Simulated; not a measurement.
**A Zn vacancy and an O vacancy, 8.14 Å apart on the ideal sites in wurtzite ZnO, 94 atoms, charge 0**

Level of theory: DFT, PBEsol, PAW, plane waves.

Command:

```sh
dft run in.yaml --threads 8 --pin off --max-ram 118750MiB --runs-dir r --events-out ev --progress --plain --backend cuda --devices 0, --max-vram 170GiB
```

The input less its lattice and atoms:

```yaml
crystal:
  symmetry: { detect: false }
kpoints:
  mp_grid: { grid: [1, 1, 1], shift: [0.25, 0.25, 0.25] }
hamiltonian:
  xc: pbesol
scf:
  occupations: { method: fermi_dirac, width: 0.01 }
relax:
  f_tol: 0.03
  max_steps: 80
  escape_saddle: false
  adjacent_minimum: "off"
output:
  forces: true
  eigenvalues: true
  populations: true
```

Start:

```xyz
94
Lattice="9.6898 0.0000 0.0000 0.0000 11.1888 0.0000 0.0000 0.0000 10.4290" Properties=species:S:1:pos:R:3 pbc="T T T"
Zn    1.6240    0.9299    2.6130
Zn    1.6085    0.9160    7.8099
Zn    9.6657    3.7362    2.6103
Zn    0.0008    3.7500    7.8235
Zn    4.8263    0.9402    2.5945
Zn    4.8810    0.9327    7.8050
Zn    3.2172    3.7987    2.5921
Zn    3.2183    3.7292    7.7744
Zn    1.5785    6.5607    2.6088
Zn    1.5801    6.5057    7.8391
Zn    0.0177    9.3149    2.5834
Zn    0.0409    9.3300    7.8344
Zn    8.0936    0.9425    2.6185
Zn    8.0872    0.9270    7.8000
Zn    6.4476    3.7262    2.5851
Zn    6.4694    3.7468    7.8098
Zn    4.8648    6.5299    2.5851
Zn    4.8640    6.5122    7.7815
Zn    3.2120    9.3419    2.5892
Zn    3.2053    9.2914    7.8543
Zn    8.0973    6.5505    2.5843
Zn    8.0512    6.5349    7.7918
Zn    6.4630    9.3056    2.5979
Zn    6.4683    9.3564    7.8316
Zn    9.6735    1.8420    5.2004
Zn    0.0164    1.8959   10.4237
Zn    3.2417    1.8497    5.2513
Zn    3.2339    1.8728   10.4182
Zn    1.5920    4.6668    5.2369
Zn    1.6232    4.6331   10.4106
Zn    9.6497    7.4190    5.1800
Zn    0.0075    7.4375   10.3998
Zn    6.4746    1.8571    5.1822
Zn    6.4595    1.8272    0.0053
Zn    4.8735    4.6699   10.4195
Zn    3.2473    7.4203    5.2115
Zn    3.2467    7.4642    0.0071
Zn    1.6529   10.2545    5.1791
Zn    1.5637   10.2813   10.4127
Zn    8.0652    4.6527    5.2082
Zn    8.0748    4.6770   10.4140
Zn    6.4695    7.4386    5.1889
Zn    6.4532    7.4572   10.3976
Zn    4.8554   10.2452    5.2084
Zn    4.8234   10.2665    0.0012
Zn    8.1026   10.2782    5.2096
Zn    8.0799   10.2745    0.0386
O     9.6738    1.8965    1.9538
O     0.0210    1.8863    7.2191
O     3.2235    1.8405    1.9274
O     3.2296    1.8415    7.1519
O     1.6215    4.6501    1.9698
O     1.6233    4.6778    7.1823
O     0.0288    7.4500    1.9528
O     0.0272    7.4474    7.1554
O     6.4432    1.8539    1.9723
O     6.4596    1.8434    7.1982
O     4.8517    4.6752    1.9661
O     4.8606    4.6538    7.1831
O     3.2361    7.4575    1.9468
O     3.2471    7.4769    7.1934
O     1.6301   10.2816    1.9913
O     1.5971   10.2460    7.1865
O     8.0694    4.6719    1.9860
O     8.0984    4.6617    7.1890
O     6.4828    7.4501    1.9672
O     6.4864    7.4146    7.1806
O     4.8271   10.2398    1.9706
O     4.8610   10.2387    7.2154
O     8.0489   10.2376    1.9662
O     8.0802   10.2499    7.2065
O     1.6195    0.9594    4.5788
O     1.6345    0.9489    9.7757
O     9.6780    3.7454    4.5518
O     0.0167    3.7352    9.8082
O     4.8355    0.9213    4.5554
O     4.8415    0.9151    9.7875
O     3.2436    3.7188    4.5677
O     3.2587    3.7122    9.7797
O     1.6040    6.5113    4.5717
O     1.5906    6.5452    9.7795
O     9.6497    9.3115    4.5629
O     8.0778    0.9090    4.5647
O     8.0880    0.9452    9.7929
O     6.4850    3.7330    4.5879
O     6.4712    3.7442    9.7902
O     4.8551    6.5177    4.5878
O     4.8400    6.5056    9.8290
O     3.2021    9.3401    4.5779
O     3.2008    9.3265    9.7592
O     8.0732    6.5214    4.5806
O     8.0739    6.5339    9.7743
O     6.5017    9.3299    4.5640
O     6.4538    9.3124    9.8330
```

Steps:

```
 step  energy less the first (eV)  largest force component (eV/Å)
start                       0.000                           1.193
    1                      -0.826                           0.847
    2                      -1.703                           0.693
    3                      -2.198                           0.377
    4                      -2.498                           0.186
    5                      -2.550                           0.039
    6                      -2.550                           0.061
    7                      -2.554                           0.008
```

End:

```
Zn O
1.0
     9.68977    0.00000    0.00000
     0.00000   11.18878    0.00000
     0.00000    0.00000   10.42904
Zn O
47 47
Direct
  0.16805 0.09004 0.25590
  0.16704 0.08643 0.74749
  0.00034 0.33644 0.25235
  0.00033 0.33451 0.74691
  0.50039 0.08284 0.25029
  0.50037 0.08407 0.74736
  0.33888 0.33510 0.24984
  0.33612 0.33392 0.73958
  0.17180 0.58040 0.25372
  0.16963 0.58067 0.74692
  0.00036 0.83332 0.25542
  0.00029 0.83196 0.70468
  0.83271 0.08995 0.25587
  0.83372 0.08629 0.74741
  0.66204 0.33499 0.24974
  0.66447 0.33376 0.73942
  0.50031 0.57613 0.25153
  0.50005 0.58253 0.74258
  0.33729 0.82833 0.25607
  0.33420 0.83277 0.74810
  0.82873 0.58036 0.25365
  0.83076 0.58061 0.74687
  0.66338 0.82825 0.25597
  0.66632 0.83264 0.74801
  0.00006 0.17225 0.49891
  0.00008 0.17035 0.00228
  0.33772 0.17107 0.49723
  0.33731 0.17052 0.99779
  0.17366 0.41420 0.49725
  0.17014 0.41186 0.99806
  0.00010 0.66041 0.49692
  0.00010 0.62658 0.01693
  0.66254 0.17110 0.49717
  0.66302 0.17047 0.99771
  0.50019 0.41843 0.98463
  0.33740 0.66203 0.49970
  0.33470 0.66469 0.00112
  0.17000 0.91990 0.49729
  0.20309 0.93734 0.01847
  0.82647 0.41427 0.49731
  0.83009 0.41187 0.99793
  0.66276 0.66189 0.49974
  0.66544 0.66468 0.00098
  0.50019 0.91500 0.50094
  0.50012 0.91463 0.99980
  0.83018 0.91979 0.49721
  0.79711 0.93729 0.01846
  0.00035 0.16771 0.18995
  0.00035 0.16704 0.68948
  0.33426 0.16390 0.18506
  0.33371 0.16440 0.68778
  0.16625 0.41776 0.18521
  0.16597 0.41649 0.68766
  0.00028 0.66727 0.19328
  0.00021 0.66417 0.69087
  0.66650 0.16378 0.18494
  0.66711 0.16430 0.68772
  0.50037 0.41599 0.17572
  0.50038 0.41794 0.71089
  0.33238 0.66638 0.18760
  0.33164 0.66858 0.68959
  0.16711 0.91716 0.19533
  0.16740 0.91797 0.69181
  0.83448 0.41778 0.18508
  0.83470 0.41645 0.68767
  0.66818 0.66631 0.18747
  0.66875 0.66843 0.68961
  0.50036 0.91427 0.18822
  0.50032 0.91603 0.69119
  0.83360 0.91704 0.19518
  0.83319 0.91784 0.69169
  0.16500 0.08389 0.44215
  0.16478 0.08447 0.93821
  0.00011 0.33695 0.43948
  0.00012 0.33417 0.93697
  0.50019 0.07956 0.43848
  0.50014 0.08003 0.93770
  0.32109 0.32547 0.42913
  0.33174 0.33159 0.93412
  0.16723 0.58352 0.44053
  0.16750 0.58339 0.93725
  0.00015 0.83220 0.44614
  0.83537 0.08374 0.44210
  0.83553 0.08433 0.93812
  0.67930 0.32538 0.42906
  0.66852 0.33152 0.93399
  0.50002 0.59956 0.43000
  0.50001 0.58886 0.93634
  0.33202 0.83409 0.44246
  0.33078 0.83285 0.93889
  0.83294 0.58348 0.44049
  0.83266 0.58340 0.93721
  0.66819 0.83389 0.44239
  0.66944 0.83283 0.93882
```

Self-consistency was reached.

Time: 8.8 s of wall time on one NVIDIA GB200 with 8 processor threads, on a host shared with other runs; peak host memory 2 GiB.

(1) How much energy did the relaxation gain, and which atom moved most?

The one k point has no symmetry partners, which can distort the end along one axis.

Answers

(1) 2.55 eV in 7 steps, from a start with small random displacements; atom 39 (Zn) moved 0.50 Å, the median atom 0.05 Å (drift of the whole cell removed).
